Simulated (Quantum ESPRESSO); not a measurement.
# Na2TePtSe4 (I-42m) in Quantum ESPRESSO: single point with PBE

Aim: the single point of Na2TePtSe4 with PBE.

All numbers are computed with Quantum ESPRESSO 7.5; they aren't measurements. Logs are shortened: lines on timing, memory, paths and dates and some standing lists are left out, and cuts for length are marked.

### 1 The crystal as given

The structure is tetragonal, space group I-42m (No. 121). Conventional cell: a = 6.504 Å, b = 6.504 Å, c = 8.612 Å, α = 90.00°, β = 90.00°, γ = 90.00°. Around Na (site symmetry -4) lie 4 Se at 2.51 Å. Te (site symmetry -42m) is surrounded by 4 Se at 2.25 Å. Around Pt (site symmetry -42m) lie 4 Se at 3.00 Å. Se (site symmetry m) has 1 Te at 2.25 Å and 2 Na at 2.51 Å as nearest neighbours.

The cell was built by a generator and needn't be a form met in nature.

### 2 Single point, PBE

run.py reads:

```python
import numpy as np
from ase.calculators.espresso import Espresso, EspressoProfile
from ase import Atoms

atoms = Atoms(['Na', 'Na', 'Te', 'Pt', 'Se', 'Se', 'Se', 'Se'],
              cell=[[-3.25222458, 3.25222458, 4.30580732], [3.25222458, -3.25222458, 4.30580732], [3.25222458, 3.25222458, -4.30580732]],
              scaled_positions=[[0.25, 0.75, 0.5], [0.75, 0.25, 0.5], [0.0, 0.0, 0.0], [0.5, 0.5, 0.0], [0.94085699, 0.34829301, 0.0], [0.34829301, 0.94085699, 0.0], [0.65170699, 0.65170699, 0.59256399], [0.05914301, 0.05914301, 0.40743601]],
              pbc=True)

input_data = {
    'control': {'calculation': 'scf', 'prefix': 'pwscf', 'outdir': './tmp', 'tprnfor': True, 'tstress': True, 'disk_io': 'nowf'},
    'system': {'ecutwfc': 55.0, 'ecutrho': 440.0, 'nbnd': 43, 'occupations': 'smearing', 'smearing': 'fd', 'degauss': 0.00367493},
    'electrons': {'conv_thr': 1.6e-09, 'electron_maxstep': 120, 'mixing_beta': 0.5},
}
pseudopotentials = {'Pt': 'pt_pbe_v1.4.uspp.F.UPF', 'Se': 'Se_pbe_v1.uspp.F.UPF', 'Na': 'na_pbe_v1.5.uspp.F.UPF', 'Te': 'Te_pbe_v1.uspp.F.UPF'}
profile = EspressoProfile(command='pw.x', pseudo_dir='pseudo')
dft = Espresso(profile=profile, input_data=input_data, pseudopotentials=pseudopotentials, kpts=(6, 6, 6), koffset=(0, 0, 0))
atoms.calc = dft

print(f'energy {atoms.get_potential_energy():.8f} eV')
print('forces (eV/A)')
print(np.round(atoms.get_forces(), 6))
print('stress (eV/A^3, Voigt)')
print(np.round(atoms.get_stress(), 8))
print(f'Fermi level {dft.get_fermi_level():.4f} eV')
```

Potentials or basis: SSSP 1.3 efficiency PBE.

Started as:

```
$ OMP_NUM_THREADS=1 python run.py
```

The log of the run:

```text
energy -8190.06292584 eV
forces (eV/A)
[[-0.        0.        0.      ]
 [-0.       -0.       -0.      ]
 [-0.       -0.        0.      ]
 [ 0.        0.        0.      ]
 [ 3.4319   -3.4319    1.656163]
 [-3.4319    3.4319    1.656163]
 [-3.4319   -3.4319   -1.656163]
 [ 3.4319    3.4319   -1.656163]]
stress (eV/A^3, Voigt)
[-0.14753875 -0.14753875 -0.09961643  0.          0.          0.        ]
Fermi level 7.5241 eV
```

espresso.pwi:

```text
&CONTROL
   calculation      = 'scf'
   tstress          = .true.
   tprnfor          = .true.
   outdir           = './tmp'
   prefix           = 'pwscf'
   disk_io          = 'nowf'
   pseudo_dir       = 'pseudo'
/
&SYSTEM
   nbnd             = 43
   ecutwfc          = 55.0
   ecutrho          = 440.0
   occupations      = 'smearing'
   degauss          = 0.00367493
   smearing         = 'fd'
   ntyp             = 4
   nat              = 8
   ibrav            = 0
/
&ELECTRONS
   electron_maxstep = 120
   conv_thr         = 1.6e-09
   mixing_beta      = 0.5
/
&IONS
/
&CELL
/
&FCP
/
&RISM
/
ATOMIC_SPECIES
Na 22.98976928 na_pbe_v1.5.uspp.F.UPF
Te 127.6 Te_pbe_v1.uspp.F.UPF
Pt 195.084 pt_pbe_v1.4.uspp.F.UPF
Se 78.971 Se_pbe_v1.uspp.F.UPF

K_POINTS automatic
6 6 6  0 0 0

CELL_PARAMETERS angstrom
-3.25222458000000 3.25222458000000 4.30580732000000
3.25222458000000 -3.25222458000000 4.30580732000000
3.25222458000000 3.25222458000000 -4.30580732000000

ATOMIC_POSITIONS angstrom
Na 3.2522245800 0.0000000000 2.1529036600  
Na 0.0000000000 3.2522245800 2.1529036600  
Te 0.0000000000 0.0000000000 0.0000000000  
Pt 0.0000000000 0.0000000000 4.3058073200  
Se -1.9271511410 1.9271511410 5.5508315066  
Se 1.9271511410 -1.9271511410 5.5508315066  
Se 1.9271511735 1.9271511735 3.0607830904  
Se 1.3250734065 1.3250734065 -1.2450241435
```

espresso.pwo:

```text
This program is part of the open-source Quantum ESPRESSO suite
     for quantum simulation of materials; please cite
         "P. Giannozzi et al., J. Phys.:Condens. Matter 21 395502 (2009);
         "P. Giannozzi et al., J. Phys.:Condens. Matter 29 465901 (2017);
         "P. Giannozzi et al., J. Chem. Phys. 152 154105 (2020);
     in publications or presentations arising from this work. More details at

Warning: card &CELL ignored
Warning: card &FCP ignored
Warning: card &RISM ignored

     Message from routine setup:
     using ibrav=0 with symmetry is DISCOURAGED, use correct ibrav instead

     G-vector sticks info
     --------------------
     sticks:   dense  smooth     PW     G-vecs:    dense   smooth      PW
     Sum        4957    2479    763               191563    67751   11609

     Using Slab Decomposition

     bravais-lattice index     =            0
     lattice parameter (alat)  =      11.9059  a.u.
     unit-cell volume          =    1229.3406 (a.u.)^3
     number of atoms/cell      =            8
     number of atomic types    =            4
     number of electrons       =        64.00
     number of Kohn-Sham states=           43
     kinetic-energy cutoff     =      55.0000  Ry
     charge density cutoff     =     440.0000  Ry
     scf convergence threshold =      1.6E-09
     mixing beta               =       0.5000
     number of iterations used =            8  plain     mixing
     Exchange-correlation= SLA  PW   PBE  PBE
                           (   1   4   3   4   0   0   0)

     celldm(1)=  11.905860  celldm(2)=   0.000000  celldm(3)=   0.000000
     celldm(4)=   0.000000  celldm(5)=   0.000000  celldm(6)=   0.000000

     crystal axes: (cart. coord. in units of alat)
               a(1) = (  -0.516201   0.516201   0.683428 )
               a(2) = (   0.516201  -0.516201   0.683428 )
               a(3) = (   0.516201   0.516201  -0.683428 )

     reciprocal axes: (cart. coord. in units 2 pi/alat)
               b(1) = (  0.000000  0.968615  0.731606 )
               b(2) = (  0.968615  0.000000  0.731606 )
               b(3) = (  0.968615  0.968615  0.000000 )

     PseudoPot. # 1 for Na read from file:
     na_pbe_v1.5.uspp.F.UPF
     Pseudo is Ultrasoft, Zval =  9.0
     Generated by new atomic code, or converted to UPF format
     Using radial grid of  819 points,  5 beta functions with:
                l(1) =   0
                l(2) =   0
                l(3) =   1
                l(4) =   1
                l(5) =   2
     Q(r) pseudized with  8 coefficients,  rinner =    1.250   1.250   1.250
                                                       1.250   1.250

     PseudoPot. # 2 for Te read from file:
     Te_pbe_v1.uspp.F.UPF
     Pseudo is Ultrasoft + core correction, Zval =  6.0
     Generated by new atomic code, or converted to UPF format
     Using radial grid of  891 points,  5 beta functions with:
                l(1) =   0
                l(2) =   0
                l(3) =   1
                l(4) =   1
                l(5) =   2
     Q(r) pseudized with  6 coefficients,  rinner =    1.800   1.800   1.800
                                                       1.800   1.800

     PseudoPot. # 3 for Pt read from file:
     pt_pbe_v1.4.uspp.F.UPF
     Pseudo is Ultrasoft + core correction, Zval = 16.0
     Generated by new atomic code, or converted to UPF format
     Using radial grid of  985 points,  6 beta functions with:
                l(1) =   0
                l(2) =   0
                l(3) =   1
                l(4) =   1
                l(5) =   2
                l(6) =   2
     Q(r) pseudized with  8 coefficients,  rinner =    1.300   1.300   1.300
                                                       1.300   1.300

     PseudoPot. # 4 for Se read from file:
     Se_pbe_v1.uspp.F.UPF
     Pseudo is Ultrasoft + core correction, Zval =  6.0
     Generated by new atomic code, or converted to UPF format
     Using radial grid of  877 points,  6 beta functions with:
                l(1) =   0
                l(2) =   0
                l(3) =   1
                l(4) =   1
                l(5) =   2
                l(6) =   2
     Q(r) pseudized with  8 coefficients,  rinner =    1.300   1.300   1.300
                                                       1.300   1.300

     atomic species   valence    mass     pseudopotential
     Na                9.00    22.98977     Na( 1.00)
     Te                6.00   127.60000     Te( 1.00)
     Pt               16.00   195.08400     Pt( 1.00)
     Se                6.00    78.97100     Se( 1.00)

      8 Sym. Ops. (no inversion) found

   Cartesian axes

     site n.     atom                  positions (alat units)
         1        Na     tau(   1) = (   0.5162007   0.0000000   0.3417139  )
         2        Na     tau(   2) = (   0.0000000   0.5162007   0.3417139  )
         3        Te     tau(   3) = (   0.0000000   0.0000000   0.0000000  )
         4        Pt     tau(   4) = (   0.0000000   0.0000000   0.6834279  )
         5        Se     tau(   5) = (  -0.3058820   0.3058820   0.8810410  )
         6        Se     tau(   6) = (   0.3058820  -0.3058820   0.8810410  )
         7        Se     tau(   7) = (   0.3058820   0.3058820   0.4858147  )
         8        Se     tau(   8) = (   0.2103188   0.2103188  -0.1976132  )

     number of k points=    30  Fermi-Dirac smearing, width (Ry)=  0.0037
                       cart. coord. in units 2pi/alat
        k(    1) = (   0.0000000   0.0000000   0.0000000), wk =   0.0092593
        k(    2) = (   0.1614359   0.1614359   0.0000000), wk =   0.0370370
        k(    3) = (   0.3228718   0.3228718   0.0000000), wk =   0.0370370
        k(    4) = (  -0.4843077  -0.4843077   0.0000000), wk =   0.0185185
        k(    5) = (   0.1614359   0.0000000   0.1219344), wk =   0.0740741
        k(    6) = (   0.3228718   0.1614359   0.1219344), wk =   0.1481481
[... 22 lines left out ...]
        k(   29) = (  -0.8071795  -0.1614359  -0.0000000), wk =   0.0370370
        k(   30) = (  -0.9686155  -0.9686155  -0.7316061), wk =   0.0092593

     Dense  grid:   191563 G-vectors     FFT dimensions: (  80,  80,  80)

     Smooth grid:    67751 G-vectors     FFT dimensions: (  60,  60,  60)

     Initial potential from superposition of free atoms

     starting charge      63.4869, renormalised to      64.0000

     negative rho (up, down):  1.866E-01 0.000E+00
     Starting wfcs are   42 randomized atomic wfcs +    1 random wfcs

     Self-consistent Calculation

     iteration #  1     ecut=    55.00 Ry     beta= 0.50
     Davidson diagonalization with overlap
     ethr =  1.00E-02,  avg # of iterations =  6.6

     Threshold (ethr) on eigenvalues was too large:
     Diagonalizing with lowered threshold

     Davidson diagonalization with overlap
     ethr =  9.66E-04,  avg # of iterations =  1.4

     negative rho (up, down):  1.792E-01 0.000E+00
[... 94 lines left out ...]
     iteration # 12     ecut=    55.00 Ry     beta= 0.50
     Davidson diagonalization with overlap
     ethr =  4.47E-12,  avg # of iterations =  3.9

     negative rho (up, down):  1.794E-01 0.000E+00

     End of self-consistent calculation

          k = 0.0000 0.0000 0.0000 (  8447 PWs)   bands (ev):

   -44.3839 -44.3837 -43.2609 -43.2609 -43.2375 -16.3858 -16.3858 -16.3724
   -16.3724 -16.3320 -16.3300 -10.1653  -6.6280  -6.6280  -6.3938  -3.2115
     0.5552   0.5552   0.5587   3.9264   3.9378   3.9603   4.4023   4.4023
     5.0881   5.0881   5.1532   6.4550   6.4781   6.6433   6.6809   6.6809
     7.1635   8.8356   9.9653  10.8077  10.8077  10.8999  12.5495  13.0650
    13.2737  13.2737  14.4521
[... 75 lines left out ...]
   -44.3838 -44.3838 -43.2609 -43.2609 -43.2375 -16.3879 -16.3834 -16.3754
   -16.3715 -16.3329 -16.3295 -10.0416  -6.7861  -6.7738  -6.5831  -2.7564
     0.5390   0.9578   1.0533   3.3460   3.4145   4.0098   4.2034   4.3248
     4.7193   5.0472   5.2808   6.4259   6.5000   6.5485   6.9465   7.1029
     7.9390   8.4498   9.6372  10.0147  11.0715  12.1330  12.1579  12.5034
    13.1200  13.3958  13.7012

          k = 0.1614-0.1614 0.2439 (  8465 PWs)   bands (ev):

   -44.3839 -44.3837 -43.2609 -43.2609 -43.2375 -16.3864 -16.3824 -16.3762
   -16.3720 -16.3312 -16.3310 -10.1045  -6.7320  -6.6733  -6.5006  -2.9902
     0.5730   0.6693   1.0256   3.3874   3.6348   3.9462   4.3589   4.4106
     4.6964   5.0577   5.1808   6.4300   6.4858   6.5014   6.7466   7.0487
     7.9183   9.1494   9.6146  10.3343  10.3688  11.7814  12.5934  12.6583
    13.1888  13.5618  14.0897
[... 165 lines left out ...]
   -44.3838 -44.3838 -43.2609 -43.2609 -43.2375 -16.3870 -16.3870 -16.3717
   -16.3717 -16.3359 -16.3274  -9.9974  -6.8726  -6.7259  -6.7259  -2.6626
     1.3535   1.3535   1.4234   2.5563   2.5637   3.4981   3.8135   3.8135
     5.2885   5.2885   5.7836   6.1181   6.5547   6.6672   6.9615   6.9615
     7.7736   9.3723   9.3723   9.5798  10.8179  12.9050  12.9711  12.9711
    13.0699  13.2572  14.3938

     the Fermi energy is     7.5241 ev

!    total energy              =    -601.95857486 Ry
     estimated scf accuracy    <          1.7E-11 Ry
     smearing contrib. (-TS)   =      -0.00128488 Ry
     internal energy E=F+TS    =    -601.95728997 Ry

     The total energy is F=E-TS. E is the sum of the following terms:
     one-electron contribution =    -239.70231813 Ry
     hartree contribution      =     147.94198240 Ry
     xc contribution           =    -219.68943380 Ry
     ewald contribution        =    -290.50752044 Ry

     convergence has been achieved in  12 iterations

     negative rho (up, down):  1.794E-01 0.000E+00

     Forces acting on atoms (cartesian axes, Ry/au):

     atom    1 type  1   force =    -0.00000000    0.00000000    0.00000000
     atom    2 type  1   force =    -0.00000000   -0.00000000   -0.00000000
     atom    3 type  2   force =    -0.00000000   -0.00000000    0.00000000
     atom    4 type  3   force =     0.00000000    0.00000000    0.00000000
     atom    5 type  4   force =     0.13347968   -0.13347968    0.06441449
     atom    6 type  4   force =    -0.13347968    0.13347968    0.06441449
     atom    7 type  4   force =    -0.13347968   -0.13347968   -0.06441449
     atom    8 type  4   force =     0.13347968    0.13347968   -0.06441449

     Total force =     0.398913     Total SCF correction =     0.000001

     Computing stress (Cartesian axis) and pressure

     negative rho (up, down):  1.794E-01 0.000E+00
          total   stress  (Ry/bohr**3)                   (kbar)     P=      210.79
   0.00160690  -0.00000000  -0.00000000          236.38       -0.00       -0.00
  -0.00000000   0.00160690  -0.00000000           -0.00      236.38       -0.00
   0.00000000   0.00000000   0.00108496            0.00        0.00      159.60

=------------------------------------------------------------------------------=
   JOB DONE.
=------------------------------------------------------------------------------=
```

It took 5.1 min on 1 thread of Intel Xeon Platinum 8488C (Sapphire Rapids), shared host; peak memory 0.86 GiB.

What came out:

```yaml
Free_energy: -8190.0636 eV
Pressure: 21.1 GPa
Largest_force: 5.128 eV/Å
Band_gap_on_the_k_mesh: none (metal or under the smearing width)
```

Forces on the atoms (eV/Å):
```
Na   0.000  0.000  0.000
Na   0.000  0.000  0.000
Te   0.000  0.000  0.000
Pt   0.000  0.000  0.000
Se   3.432 -3.432  1.656
Se  -3.432  3.432  1.656
Se  -3.432 -3.432 -1.656
Se   3.432  3.432 -1.656
```

Stress tensor (GPa, compression positive):
```
23.64  0.00  0.00
 0.00 23.64  0.00
 0.00  0.00 15.96
```

Caveat: so large a pressure means that the cell lies far from this level's equilibrium, or that cutoff or potentials fall short; forces of over 1 eV/Å show positions far from the minimum, so gaps and moduli don't describe the material at rest.
